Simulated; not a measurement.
All numbers below come from DFT PBE, scalar-relativistic, plane waves, PAW. Settings: cutoff 420 eV, Γ-centred meshes spaced at most about 0.3 Å⁻¹, and about 0.25 Å⁻¹ or finer for metals (2π included), Gaussian smearing. No spin polarisation.

Temperature and zero-point effects are left out.

Question: Which of these relaxed structures of Mo₂Ru₃ is the lowest in energy?
A. Space group R-3m (No. 166), trigonal, a = 4.415 Å, c = 13.198 Å. Mo has 2 Ru at 2.55–2.61 Å, 3 Mo at 2.64 Å, 3 Ru at 2.78 Å and 6 Ru at 3.11–3.15 Å; around Ru on a site of symmetry 3m lie 1 Mo at 2.61 Å, 3 Ru at 2.66 Å, 3 Mo at 2.78 Å, 4 Ru at 2.89–2.96 Å and 3 Mo at 3.11 Å; Ru on a site of symmetry -3m is surrounded by 2 Mo at 2.55 Å, 6 Ru at 2.66 Å and 6 Mo at 3.15 Å.
B. Space group P6_3/mmc (No. 194), hexagonal, a = 2.765 Å, c = 22.014 Å. Mo has 6 Ru at 2.70–2.74 Å and 6 Mo at 2.76 Å; around Ru on a site of symmetry 3m lie 3 Mo at 2.70 Å and 9 Ru at 2.70–2.76 Å; Ru on a site of symmetry -6m2 has 6 Mo at 2.74 Å and 6 Ru at 2.76 Å.

Answer: B. The other, A, lies 253 meV/atom higher. Counting all near atoms (those within 1.25 times the shortest distance at each site; a plus sign parts nearer from farther groups; a slash parts the counts of unlike sites): B has Mo 12, Ru 12; A has Mo 8+6, Ru 14/8+6. Both come from invented guesses. Even the lowest of the cells shown lies +0.05 eV/atom against the elements.

Cells relaxed within their symmetry can be saddle points. Some candidate types were left out of the draw beforehand, so a known form may be missing.
